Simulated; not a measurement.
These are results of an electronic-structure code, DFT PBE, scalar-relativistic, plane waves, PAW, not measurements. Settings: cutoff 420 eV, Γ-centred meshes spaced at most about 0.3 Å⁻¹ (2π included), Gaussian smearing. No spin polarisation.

These are static total energies at zero pressure.

Task: Order these relaxed structures of Zr2TiO6 by energy, lowest first, with the energy over the lowest of them.
A.

Space group P-3m1 (No. 164). a = 3.578 Å, b = 3.578 Å, c = 8.595 Å, α = 90.00°, β = 90.00°, γ = 120.00°
| atom | site | symmetry | x | y | z |
| --- | --- | --- | --- | --- | --- |
| Zr | 2d | 3m. | 0.3333 | 0.6667 | 0.6763 |
| Ti | 1a | -3m. | 0.0000 | 0.0000 | 0.0000 |
| O | 2d | 3m. | 0.3333 | 0.6667 | 0.9287 |
| O | 2d | 3m. | 0.6667 | 0.3333 | 0.5883 |
| O | 2c | 3m. | 0.0000 | 0.0000 | 0.2362 |

B.

Space group C2 (No. 5). a = 14.923 Å, b = 3.240 Å, c = 4.914 Å, α = 90.00°, β = 92.71°, γ = 90.00°
| atom | site | symmetry | x | y | z |
| --- | --- | --- | --- | --- | --- |
| Zr | 4c | 1 | 0.3460 | 0.0070 | 0.4932 |
| Ti | 2a | 2 | 0.0000 | 0.9122 | 0.0000 |
| O | 4c | 1 | 0.4398 | 0.0179 | 0.1869 |
| O | 4c | 1 | 0.2783 | 0.5095 | 0.3103 |
| O | 4c | 1 | 0.0932 | 0.0095 | 0.2855 |

C.

Space group I4/mmm (No. 139). a = 3.556 Å, b = 3.556 Å, c = 15.096 Å, α = 90.00°, β = 90.00°, γ = 90.00°
```csv
atom,site,symmetry,x,y,z
Zr,4e,4mm,0.5000,0.5000,0.3354
Ti,2b,4/mmm,0.5000,0.5000,0.0000
O,4d,-4m2,0.0000,0.5000,0.2500
O,8g,2mm.,0.5000,0.0000,0.0795
```

Result: B (0 meV/atom), A (68 meV/atom), C (85 meV/atom). Counting O atoms around Ti and Zr (those within 1.25 times the shortest such distance or 1.15 times the sum of covalent radii, 1.27 where that leaves under three; a plus sign parts nearer from farther groups): B has Zr 6, Ti 4+2; A has Zr 8, Ti 8; C has Zr 8, Ti 8. Origin: A and C, invented; B, invented, then shaken at random and relaxed again. Shaken at random and relaxed again, A falls into a cell with Zr and Ti ordered on fluorite sites, space group C2 (No. 5), 10 meV/atom lower, so it is a saddle point or a shallow minimum.

Cells without such a test can be saddle points. Some types were kept out of the candidates beforehand, so the set may lack a known form.
